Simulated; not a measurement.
Input

```yaml
crystal:
  lattice:
    - [5.2004513047, 0.0, 0.0]
    - [0.0, 5.2004513047, 0.0]
    - [0.0, 0.0, 5.2004513047]
  atoms:
    - { symbol: Au, position: [1.0, 0.0, 1.0] }
    - { symbol: Au, position: [0.5, 0.5, 0.5] }
    - { symbol: Au, position: [0.25, 1.0, 0.5] }
    - { symbol: Au, position: [0.75, 0.0, 0.5] }
    - { symbol: Au, position: [0.5, 0.25, 0.0] }
    - { symbol: Au, position: [0.5, 0.75, 0.0] }
    - { symbol: Au, position: [0.0, 0.5, 0.25] }
    - { symbol: Au, position: [0.0, 0.5, 0.75] }
hamiltonian:
  xc: pbesol
  pseudopotentials:
    kind: paw
    paw:
      Au: "pseudopotentials/Au.paw"
basis:
  ecutwfc: 420
  fft_grid_basis: typed
kpoints:
  mp_grid: { grid: [7, 7, 7], shift: [0, 0, 0] }
magnetization:
  spin_polarized: false
scf:
  occupations: { method: fermi_dirac, width: 0.1 }
output:
  write_density: true
  write_potential: true
  elf: true
  volumetric_format: npy
```

Output

```
Warning: the record states the generating functional pbe (its physics header spells it `PBE`), which answers neither for hamiltonian.xc's functional nor for the pbesol family's — results may be inconsistent (PPs are generated against a specific XC)
Engine: dft, x86_64-unknown-linux-gnu
Pseudopotentials: kind: paw
Pseudopotential: Au, paw, valence charge 19, recommended cutoff 420 eV (normal) 
Functional definition: PBEsol
  exchange = pbesol_x
  correlation = pbesol_c
Crystal: 8 atoms, lattice volume = 140.645 Å³
Basis set: ecut = 420 eV, 2777 PW (Γ)
Bands: 92, of which v1, the nominal top of the filled ones, is band 76 counted from 1 (75 counted from 0)
Symmetry: 48 space group operations
Space group: Pm-3n (ITA 223), of the structure as read, at distance tolerance 5.2e-5 Å
k-points: 20 of 343
Non-local potential: Au, projectors of the file, l = 0: 3, l = 1: 2, l = 2: 2, l = 3: 1
PAW form: soft (Blöchl's): semilocal exchange-correlation on the pseudo side does not see the compensation charge
PAW frozen core: Au, regenerated for the run's functional, and the local potential with it (the file was generated under x = pbe(κ = 0.804, μ = 0.2195149727645171), c = pbe(β = 0.06672455060314922))
PAW one-centre angular grid: Au, 590 points (default); XC on 64 Gauss nodes
Initial density: superposition of atomic densities (neutral atoms: chi_scale 0, normalization atom), corrected by the library's trained network
Initial wavefunctions: pseudopotential atomic-orbital guess
Functional: x = pbesol(κ = 0.804, μ = 0.12345679012345678), c = pbesol(β = 0.046)
SCF iter   1: F=—  HF=-104055.666885 eV  |F-HF|=—  |Δ(HF+E_count)|=         —  Δρ=5.28e-3  dr2=3.28e-2  ethr=1.77e-3  ⟨swp⟩=5.2  Hψ=5731  notcnv=0  defer=83
SCF iter   2: F=—  HF=-104055.664479 eV  |F-HF|=—  |Δ(HF+E_count)|=   2.41e-3  Δρ=2.58e-3  dr2=7.28e-3  ethr=2.16e-5  ⟨swp⟩=2.1  Hψ=2802  notcnv=0  defer=95
SCF iter   3: F=—  HF=-104055.662338 eV  |F-HF|=—  |Δ(HF+E_count)|=   2.14e-3  Δρ=4.92e-4  dr2=1.97e-4  ethr=4.79e-6  ⟨swp⟩=2.1  Hψ=2469  notcnv=0  defer=95
SCF iter   4: F=—  HF=-104055.662366 eV  |F-HF|=—  |Δ(HF+E_count)|=   2.85e-5  Δρ=9.12e-5  dr2=9.67e-6  ethr=1.30e-7  ⟨swp⟩=2.1  Hψ=3189  notcnv=0  defer=95
SCF iter   5: F=—  HF=-104055.662364 eV  |F-HF|=—  |Δ(HF+E_count)|=   1.66e-6  Δρ=2.39e-5  dr2=6.25e-7  ethr=6.36e-9  ⟨swp⟩=2.1  Hψ=2539  notcnv=0  defer=95
SCF iter   6: F=-104055.662364 eV  HF=-104055.662364 eV  |F-HF|=6.31e-8  |Δ(HF+E_count)|=   8.91e-8  Δρ=7.13e-6  dr2=9.09e-8  ethr=6.58e-11  ⟨swp⟩=8.5  Hψ=7539  notcnv=0
SCF 1 converged in 6 iterations: F = -104055.662364 eV  dr2 = 9.09e-8
SCF converged after 6 iterations
Free energy (F): -104055.662364 eV
Harris-Foulkes:  -104055.662364 eV  (|F-HF|=6.31e-8)
Internal energy: -104055.592791 eV  (E = F + TS)
E sigma→0 (E₀):  -104055.627578 eV
Entropy (-TS):   -0.069573 eV (-8.697 meV/atom)
Fermi energy:    19.602520 eV
--- Per-component energies (eV) ---
  E_band       = -1791.217304
  E_kinetic    = 4838.260174
  E_local      = -14126.561236  (includes V_loc(G=0)·N_el)
  E_nonlocal   = 622.455130
  E_hartree    = 5990.428032
  E_xc         = -1811.366613
  E_vxc        = -2195.080019  (∫ρ·V_xc dr)
  E_paw        = -76527.147614  (= ΣΔE_a)
  E_vpaw       = -2911.165570  (= ΣTr[D̂ρ^β])
  E_aug_tail   = 0.011416  (compensation charges beyond the density's cutoff)
  E_ewald      = -23044.147912
  E_core_change = 2.475833  (= ΣΔE_core)
  E_smearing   = -0.069573  (= −TS)
  E_closure    = -0.000000  (closes the sum)
  Σ components = -104055.662364   (vs F -104055.662364, Δ=0.00e0)
--- Band table (eV; the first three rows and the last of 20) ---
  k-point 0: bands = ["-85.7665", "-85.7640", "-85.7489", "-85.7489", "-85.7488", "-85.7304", "-85.7304", "-85.7304", "-37.4314", "-37.4314", "-37.4132", "-37.2241", "-37.2241", "-37.2241", "-37.1987", "-37.1987", "-37.1987", "-37.0966", "-37.0966", "-37.0966", "-37.0926", "-37.0926", "-37.0926", "-37.0845", "-37.0845", "-37.0845", "-37.0791", "-37.0791", "-37.0791", "-37.0454", "-37.0454", "-37.0454", "9.9527", "12.2049", "12.2049", "13.2663", "13.3151", "13.5496", "13.5496", "13.5496", "14.2309", "14.2309", "14.2309", "14.3392", "14.3392", "14.3392", "14.6671", "14.6671", "14.6764", "14.7262", "14.7262", "15.4681", "15.4681", "15.4681", "15.7918", "15.7918", "15.7918", "16.3269", "16.3269", "16.3269", "16.4199", "16.4199", "16.4199", "16.7380", "16.7380", "16.9666", "16.9666", "17.5063", "17.5063", "17.5063", "17.7495", "17.7495", "17.7495", "20.1079", "20.1079", "20.1079", "20.6173", "20.6173", "20.7594", "24.0652", "24.8549", "24.8549", "25.6208", "25.6208", "25.6208", "26.2961", "26.2961", "26.2961", "27.6570", "27.6570", "27.6570", "29.3103"]
  k-point 1: bands = ["-85.7663", "-85.7641", "-85.7490", "-85.7489", "-85.7480", "-85.7313", "-85.7304", "-85.7304", "-37.4318", "-37.4246", "-37.4033", "-37.2235", "-37.2235", "-37.2173", "-37.2003", "-37.2003", "-37.1935", "-37.1001", "-37.1001", "-37.0965", "-37.0960", "-37.0928", "-37.0928", "-37.0874", "-37.0851", "-37.0803", "-37.0803", "-37.0783", "-37.0783", "-37.0625", "-37.0457", "-37.0457", "10.0975", "12.1753", "12.3393", "13.0308", "13.3547", "13.5702", "13.5702", "13.7977", "14.0545", "14.1357", "14.1357", "14.2417", "14.4244", "14.4244", "14.6170", "14.6506", "14.7374", "14.7408", "14.9214", "15.2628", "15.2628", "15.5739", "15.6905", "15.9537", "15.9537", "16.1173", "16.2988", "16.2988", "16.3209", "16.5495", "16.5495", "16.7170", "16.9068", "16.9240", "17.0740", "17.5493", "17.5500", "17.5500", "17.6470", "17.6470", "17.7524", "18.7454", "20.2089", "20.2089", "20.6004", "20.6876", "22.3203", "23.4367", "23.4935", "24.5474", "25.1224", "25.1224", "25.9677", "25.9677", "27.0792", "27.4866", "27.7778", "28.6644", "28.6644", "29.2396"]
  k-point 2: bands = ["-85.7657", "-85.7642", "-85.7492", "-85.7491", "-85.7455", "-85.7340", "-85.7304", "-85.7304", "-37.4321", "-37.4249", "-37.3554", "-37.2222", "-37.2222", "-37.2032", "-37.2032", "-37.1985", "-37.1809", "-37.1235", "-37.1074", "-37.1074", "-37.1073", "-37.0960", "-37.0943", "-37.0900", "-37.0900", "-37.0867", "-37.0771", "-37.0771", "-37.0746", "-37.0746", "-37.0465", "-37.0465", "10.5108", "12.0740", "12.6078", "12.7638", "13.4677", "13.6080", "13.6080", "13.7945", "13.7980", "14.0087", "14.0087", "14.2732", "14.5037", "14.5047", "14.5047", "14.7623", "14.8241", "14.8672", "15.1572", "15.1965", "15.1965", "15.4918", "15.7940", "15.8117", "15.9237", "15.9237", "16.1957", "16.1957", "16.3039", "16.6959", "16.7854", "16.8112", "16.8158", "16.8158", "17.3989", "17.4201", "17.4201", "17.4317", "17.6307", "17.7539", "17.7943", "17.7943", "20.4415", "20.4415", "20.5439", "20.6348", "22.2012", "22.3676", "23.9418", "23.9418", "24.4350", "24.8917", "26.2000", "26.2000", "27.4206", "28.1285", "29.2376", "29.4275", "29.4275", "30.0130"]
  k-point 19: bands = ["-85.7641", "-85.7641", "-85.7424", "-85.7421", "-85.7421", "-85.7380", "-85.7380", "-85.7378", "-37.2942", "-37.2942", "-37.2934", "-37.2233", "-37.2233", "-37.2203", "-37.1714", "-37.1711", "-37.1711", "-37.1651", "-37.1605", "-37.1605", "-37.1310", "-37.1295", "-37.1004", "-37.1004", "-37.0962", "-37.0962", "-37.0962", "-37.0928", "-37.0928", "-37.0896", "-37.0887", "-37.0887", "13.0057", "13.1949", "13.1949", "13.3775", "13.4009", "13.4009", "13.4833", "13.5103", "14.0150", "14.0150", "14.0688", "14.0688", "14.4419", "14.4419", "14.4489", "14.6559", "14.6559", "14.8136", "14.8231", "14.9222", "14.9222", "15.3030", "15.4453", "15.4453", "15.9881", "15.9881", "16.2869", "16.3145", "16.5386", "16.5386", "16.8824", "16.9274", "16.9274", "17.0347", "17.0347", "17.1530", "17.4199", "17.4199", "17.4309", "17.4309", "17.5530", "17.9472", "17.9472", "18.3924", "18.8157", "18.8157", "19.0000", "19.5598", "27.2732", "27.5769", "27.5769", "28.1747", "28.8224", "29.0747", "29.0747", "30.2580", "30.5332", "30.5332", "30.7504", "30.7504"]
```

Launched by

```sh
dft run input.yaml --threads 4 --pin off --max-ram 8192MiB --backend cpu --events-out ev --progress --plain --runs-dir out
```

On 4 threads of Intel(R) Xeon(R) Platinum 8175M CPU @ 2.50GHz (Skylake/Cascade Lake) (shared host) this took about 4.1 s of wall time and 15 s of CPU time, with 0.72 GiB at the peak.
